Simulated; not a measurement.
Structure: a free-standing honeycomb monolayer of SnO, at its r2SCAN minimum. In-plane lattice: a = 3.302 Å, b = 3.302 Å, γ = 120.0°; thickness between the outer nuclei 1.00 Å. Sn is surrounded by 3 O at 2.15 Å; O is surrounded by 3 Sn at 2.15 Å.

```
CELL_PARAMETERS angstrom
3.30224 0.00000 0.00000
-1.65112 2.85983 0.00000
0.00000 0.00000 25.80303
ATOMIC_POSITIONS crystal
Sn 0.33333 0.66667 0.29849
O 0.66667 0.33333 0.33709
```
Two periodic directions, a and b.

3 runs of a plane-wave code on this cell differ in the functional (and in the settings that go with it). Levels are in eV from each run's valence top; v1 is the last filled band, c1 the first empty one.

Run A, mean stress -0.2 N/m (compression positive):
```tsv
point	v2	v1	c1	c2
Γ	-3.25	-1.94	2.46	5.49
M	-4.14	-0.56	2.18	6.73
K	-3.92	0.00	3.17	4.91
```

Run B, mean stress 0.0 N/m (compression positive):
```tsv
point	v2	v1	c1	c2
Γ	-2.83	-1.56	2.09	5.47
M	-3.67	-0.49	1.88	6.25
K	-3.33	0.00	2.80	4.52
```

Run C, mean stress -0.2 N/m (compression positive):
```tsv
point	v2	v1	c1	c2
Γ	-3.29	-2.00	3.15	6.00
M	-4.18	-0.58	2.86	7.45
K	-3.98	0.00	3.86	5.61
```

Question: Match the runs to r2SCAN, HSE06, PBE0.

Answer: A is HSE06, B is r2SCAN, C is PBE0. In order of the gap: r2SCAN 1.88, HSE06 2.18, PBE0 2.86 eV.

The cell comes from a prototype generator: it can be a known phase or a hypothetical one. Spin polarisation is off.

Spin-orbit coupling is left out, which matters wherever the heavy atoms make up the band edges.

The stress of a hybrid is loosely converged in these runs.

The meshes of the hybrids are coarse, so their gaps aren't converged to the digits shown.

Time and hardware: 6 timed runs behind this (inputs of 2 atoms) took 4.9 to 71 s of wall time each (median 28 s), on 2 threads of AMD EPYC 7R13 (Zen 3), plus one NVIDIA H100 GPU for 4 of the runs. For example: PBE band structure, 4.9 s on 2 threads; PBE relaxation, 71 s on one NVIDIA H100 GPU, with 2 threads. The times give a sense of scale, and aren't a controlled comparison. The hosts were shared, and the program was a development build.
